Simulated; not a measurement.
Level of theory: DFT PBE, scalar-relativistic, plane waves, PAW. All cells share a 420 eV cutoff and Γ-centred k meshes spaced at most about 0.3 Å⁻¹ (about 0.25 or finer for metals, 2π included). No spin polarisation in the final relaxations.

These are static total energies at zero pressure. All come from trial cells, and lower structures may exist.

Problem. These unrelaxed guesses for In2GaAs3 are each relaxed within their symmetry. Order them by the energy at which they end, lowest first.
A.

```
CELL_PARAMETERS angstrom
4.04322 0.00000 0.00000
-2.02161 3.50153 0.00000
0.00000 0.00000 19.94355
ATOMIC_POSITIONS crystal
In 0.66667 0.33333 0.16686
In 0.66667 0.33333 0.83353
In 0.33333 0.66667 0.00020
In 0.33333 0.66667 0.33353
Ga 0.66667 0.33333 0.50020
Ga 0.33333 0.66667 0.66686
As 0.66667 0.33333 0.29164
As 0.66667 0.33333 0.62497
As 0.66667 0.33333 0.95830
As 0.33333 0.66667 0.12497
As 0.33333 0.66667 0.45830
As 0.33333 0.66667 0.79164
```

B.

```
CELL_PARAMETERS angstrom
4.05245 0.00000 0.00000
-2.02622 3.50952 0.00000
0.00000 0.00000 9.92643
ATOMIC_POSITIONS crystal
In 0.00000 0.00000 0.00000
In 0.66667 0.33333 0.33333
Ga 0.33333 0.66667 0.66667
As 0.33333 0.66667 0.91667
As 0.66667 0.33333 0.58333
As 0.00000 0.00000 0.25000
```

Solution. B (ends in P3m1, 0 meV/atom), A (ends in P3m1, 10 meV/atom).

Cells relaxed within their symmetry can be saddle points. Some types were kept out of the candidates beforehand, so the set may lack a known form.

Of two of the runs behind this (PBE cell relaxation; inputs of 6 to 12 atoms), the shorter needed 6.8 min of wall time and the longer 17 min, on one thread of Intel Xeon at 2.5 GHz (Skylake/Cascade Lake). Launch command: `dft run input.yaml --threads 1 --pin off --max-ram 2560MiB --backend cpu --events-out ev --progress --plain --runs-dir out`. The hosts were shared with other jobs. The program was a development build.
